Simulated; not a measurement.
**Co3Si4Ni (Pmm2) at 2 levels of theory**

One geometry, relaxed with PBE; plane waves with PAW potentials, scalar-relativistic. Collinear spin, ending at 1.3 μB a primitive cell. Gaps are the least over mesh and band path; pressure is positive in compression.

Space group Pmm2 (No. 25). a = 2.826 Å, b = 6.740 Å, c = 4.770 Å, α = 90.00°, β = 90.00°, γ = 90.00°
```json
{"atom": "Co", "site": "1c", "symmetry": "mm2", "x": "0.5000", "y": "0.0000", "z": "0.3352"}
{"atom": "Co", "site": "2g", "symmetry": "m..", "x": "0.0000", "y": "0.2514", "z": "0.6648"}
{"atom": "Si", "site": "1d", "symmetry": "mm2", "x": "0.5000", "y": "0.5000", "z": "0.8413"}
{"atom": "Si", "site": "1c", "symmetry": "mm2", "x": "0.5000", "y": "0.0000", "z": "0.8391"}
{"atom": "Si", "site": "2g", "symmetry": "m..", "x": "0.0000", "y": "0.2469", "z": "0.1584"}
{"atom": "Ni", "site": "1d", "symmetry": "mm2", "x": "0.5000", "y": "0.5000", "z": "0.3380"}
```

| level | cutoff (eV) | k mesh | gap (eV) | pressure (GPa) | largest moment (μB) |
| --- | --- | --- | --- | --- | --- |
| PBE | 420 | 14×6×8 | 0 | 0.0 | 0.47 |

**Question.** What comes out on the same cell with PBEsol?

**Answer.**
```
 level  cutoff (eV)  k mesh  gap (eV)  pressure (GPa)  largest moment (μB)
PBEsol          420  14×6×8         0            -6.6                 0.45
```

The cell was found from a structure generator's guess, not taken from experiment.

Timing: 3 of the runs behind this (inputs of 8 atoms) took 4.4 to 8.2 min of wall time each, on 4 threads of AMD EPYC (Zen 3). Among them: PBEsol single point, 5.9 min; PBE cell relaxation, 8.2 min. The times give a sense of scale, and aren't a controlled comparison. The hosts were shared, and the program was a development build.
